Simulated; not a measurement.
Method: DFT PBE, scalar-relativistic, plane waves, PAW, and for the lanthanide a 4f-in-core norm-conserving potential. All cells share a 690 eV cutoff and Γ-centred k meshes spaced at most about 0.3 Å⁻¹ (about 0.25 or finer for metals, 2π included). No spin polarisation in the final relaxations.

All energies are static (0 K, no zero-point motion).

Two relaxed structures of TmGaC:

1.

```xyz
3
Lattice="3.0847 0.0000 0.0000 0.0000 3.0847 0.0000 0.0000 0.0000 5.7894" Properties=species:S:1:pos:R:3 pbc="T T T"
Tm    1.5424    1.5424    2.8947
Ga    1.5424    1.5424    0.0000
C     0.0000    0.0000    0.0000
```

2.

```xyz
3
Lattice="3.5308 0.0000 0.0000 -1.7654 3.0578 0.0000 0.0000 0.0000 4.0657" Properties=species:S:1:pos:R:3 pbc="T T T"
Tm    1.7654    1.0193    0.0000
Ga    0.0000    0.0000    2.0328
C     0.0000    2.0385    2.0328
```

Question: Which is lower in energy, and by how much?

Answer: Cell 2 is lower, by 1.24 eV/atom. Cell 1 has space group P4/mmm (No. 123), 18.4 Å³/atom and no gap on its mesh; cell 2 has space group P-6m2 (No. 187), 14.6 Å³/atom and no gap. Counting C atoms around Ga and Tm (those within 1.25 times the shortest such distance or 1.15 times the sum of covalent radii, 1.27 where that leaves under three; the shortest distance is added where it exceeds 1.18 times the sum of covalent radii), cell 1 has Tm 8 from 3.6 Å, Ga 4 and cell 2 has Tm 6, Ga 3. The denser one is the lower, and pressure would at first widen the difference. In cell 1, Tm is surrounded by 2 Ga at 2.89 Å and 4 Tm at 3.08 Å; around Ga lie 4 C at 2.18 Å, 2 Tm at 2.89 Å and 4 Ga at 3.08 Å; around C lie 4 Ga at 2.18 Å. In cell 2, around Tm lie 6 C at 2.88 Å, 6 Ga at 2.88 Å, 6 Tm at 3.53 Å and 2 Tm at 4.07 Å; around Ga lie 3 C at 2.04 Å and 6 Tm at 2.88 Å; around C lie 3 Ga at 2.04 Å and 6 Tm at 2.88 Å. Both come from invented guesses. A third cell relaxed alike, in P4/mmm, lies 180 meV/atom below the lower of the two.

Cells relaxed within their symmetry can be saddle points.

The lanthanide is trivalent by construction, without f bands, f moments or other valences.

Timing: 3 of the runs behind this (PBE cell relaxation; inputs of 3 atoms) took 2.3 to 4.8 min of wall time each, on one thread of Intel Xeon at 2.7 GHz. Launch command: `dft run input.yaml --threads 1 --pin off --max-ram 2560MiB --backend cpu --events-out ev --progress --plain --runs-dir out`. The hosts were shared, so the times are rough. The program was a development build.
